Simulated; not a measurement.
Method: DFT PBE, scalar-relativistic, plane waves, PAW. All cells share a 420 eV cutoff and Γ-centred k meshes spaced about 0.3 Å⁻¹ or finer (0.25 for metals, 2π included). These runs have no spin polarisation.

This relaxed ZrCrC5 cell comes from a structure search over trial cells.

```
Zr Cr C
1.0
     2.52983   -2.77258    0.00000
     2.52983    2.77258    0.00000
     0.00000    0.00000    4.51363
Zr Cr C
1 1 5
Direct
  0.00000 0.00000 0.90050
  0.50000 0.50000 0.69205
  0.72527 0.27473 0.33261
  0.27473 0.72527 0.33261
  0.50000 0.50000 0.11192
  0.00000 0.50000 0.50663
  0.50000 0.00000 0.50663
```

Question: Is it a true minimum?

Answer: As far as tested, yes. The phonons on a 2×2×2 q mesh of the computed 7-atom cell show no imaginary mode. (Phonon run: 8×8×8 k mesh, Gaussian smearing of 0.10 eV.) After random moves of the atoms it relaxes back. The optical modes at Γ run from 121 to 1168 cm⁻¹, and the highest mode on the mesh lies at 1172 cm⁻¹. Around Zr lie 8 C at 2.47–2.70 Å, 2 Cr at 2.70 Å, 2 Cr at 2.93 Å and 4 C at 2.93–2.98 Å; Cr has 1 C at 1.90 Å, 6 C at 2.05 Å, 1 C at 2.62 Å, 2 Zr at 2.70 Å and 2 Zr at 2.93 Å; C on a site of symmetry m has 2 C at 1.50 Å, 1 C at 1.60 Å, 1 Cr at 2.05 Å, 1 Zr at 2.47 Å, 3 C at 2.50–2.54 Å and 1 Zr at 2.98 Å; around C on a site of symmetry mm2 lie 2 C at 1.60 Å, 1 Cr at 1.90 Å, 4 C at 2.59 Å, 1 Cr at 2.62 Å, 2 Zr at 2.70 Å and 2 Zr at 2.93 Å; 1 more site not described.

Spin polarisation was left out, though Cr can carry moments; a magnetic state may lie lower. Phonons of metals hang on the k mesh and the smearing.

Wall-clock times, where recorded: PBE cell relaxation (7 atoms), 3.6 min on one thread; PBE phonon run, 31 min on 3 threads. They ran on Intel Xeon at 2.5 GHz (Skylake/Cascade Lake). Launch command of the longer: `dft run input.yaml --threads 3 --pin off --max-ram 7680MiB --backend cpu --events-out ev --progress --plain --runs-dir out`. The times give a sense of scale, and aren't a controlled comparison. The hosts were shared with other jobs. The program was a development build.
